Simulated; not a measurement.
All numbers below come from an electronic-structure code, DFT PBE, scalar-relativistic, plane waves, PAW. Each cell gets a short relaxation within its symmetry: 420 eV, a coarse mesh through Γ, smearing of 0.2 eV, at most 16 steps to 0.08 eV/Å and 0.8 GPa. No spin polarisation. Energies are free energies per atom, good to about 0.1 eV/atom between metallic cells, end volumes are rough, and groups of ends are read at 0.1 Å.

Two trial cells of Sc2Al3As3, not yet relaxed:

A.

```cif
data_structure
_symmetry_space_group_name_H-M 'P-3m1'
_symmetry_Int_Tables_number 164
_cell_length_a 3.9000
_cell_length_b 3.9000
_cell_length_c 11.3000
_cell_angle_alpha 90.000
_cell_angle_beta 90.000
_cell_angle_gamma 120.000
_cell_volume 148.85
loop_
_atom_site_label
_atom_site_type_symbol
_atom_site_symmetry_multiplicity
_atom_site_Wyckoff_symbol
_atom_site_fract_x
_atom_site_fract_y
_atom_site_fract_z
_atom_site_occupancy
Sc1 Sc 2 d 0.33333 0.66667 0.13500 1
Al1 Al 2 d 0.66667 0.33333 0.60500 1
Al2 Al 1 b 0.00000 0.00000 0.50000 1
As1 As 2 d 0.66667 0.33333 0.27000 1
As2 As 1 a 0.00000 0.00000 0.00000 1
```

B.

```cif
data_structure
_symmetry_space_group_name_H-M 'R-3m:H'
_symmetry_Int_Tables_number 166
_cell_length_a 7.5127
_cell_length_b 7.5127
_cell_length_c 10.0978
_cell_angle_alpha 90.000
_cell_angle_beta 90.000
_cell_angle_gamma 120.000
_cell_volume 493.56
loop_
_atom_site_label
_atom_site_type_symbol
_atom_site_symmetry_multiplicity
_atom_site_Wyckoff_symbol
_atom_site_fract_x
_atom_site_fract_y
_atom_site_fract_z
_atom_site_occupancy
Sc1 Sc 6 c 0.33333 0.66667 0.80514 1
Al1 Al 9 d 0.16667 0.33333 0.83333 1
As1 As 9 e 0.16667 0.33333 0.33333 1
```

Problem. Does the order of the two change on relaxation?

Solution. As given, A is lower by 1.94 eV/atom. Relaxed, A is lower by 0.48 eV/atom, so the order holds. A goes from P-3m1 at 18.6 Å³/atom to P-3m1 at 20.2 Å³/atom and gains 0.16 eV/atom. B goes from R-3m at 20.6 Å³/atom to R-3m at 19.6 Å³/atom and gains 1.62 eV/atom. The closest pair in A goes from Al–Al at 2.55 Å to Al–As at 2.58 Å. The closest pair in B goes from Sc–Al at 2.19 Å to Sc–As at 2.71 Å. At the end: counting As atoms around Al and Sc (those within 1.25 times the shortest such distance or 1.15 times the sum of covalent radii, 1.27 where that leaves under three; a plus sign parts nearer from farther groups; the shortest distance is added where it exceeds 1.18 times the sum of covalent radii; a slash parts the counts of unlike sites), A has Sc 6, Al 3/6 from 3.9 Å and B has Sc 3, Al 4+2 from 2.9 Å.

Time and hardware: of two of the runs behind this (PBE cell relaxation; inputs of 8 atoms), the shorter took 45 s of wall time and the longer 64 s, on one thread of Arm Neoverse V1. Launch command: `dft run input.yaml --threads 1 --pin off --max-ram 2560MiB --backend cpu --events-out ev --progress --plain --runs-dir out`. The hosts were shared with other jobs. The program was a development build.
